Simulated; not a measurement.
# Structures of Cd3Re: which is lowest?

Plane-wave DFT with scalar-relativistic PAW potentials, cutoff 420 eV, Γ-centred meshes chosen by cell and gap, Gaussian smearing with energies taken to zero width. Every cell was relaxed (cell and atoms) in a run of its own, within the symmetry of its start. Functional: PBE.

Relaxed structures (starts from databases or built by putting these elements on another compound's sites):
A. Pm-3m, 4 atoms in the computed cell, a = 5.321 Å; sites (symmetry × multiplicity) Cd 4/mm.m × 3, Re m-3m × 1; start: built
B. Pm-3n, 8 atoms in the computed cell, a = 5.398 Å; sites (symmetry × multiplicity) Cd -4m.2 × 6, Re m-3. × 2; start: built

Task: Rank them by energy. Could pressure change the order?

Result:
```csv
structure,group,E − E(lowest) (meV/atom),V (Å³/atom),gap on mesh (eV)
B,Pm-3n,0.0,19.66,0.00
A,Pm-3m,443,37.66,0.00
```

B is lowest, 443 meV/atom under A. The lowest is also the densest of these, so pressure wouldn't bring one of the others in at first order. Other structures may lie lower than all of these, and vibrations aren't counted.

Spin-orbit coupling is left out, which matters for the bands of heavy elements.

Timing: of two timed runs behind this (PBE cell relaxation; inputs of 4 to 8 atoms), the shorter needed 36 s of wall time and the longer 61 s, on one thread of Intel Xeon 6975P-C (Granite Rapids). The hosts were shared with other jobs. The program was a development build.
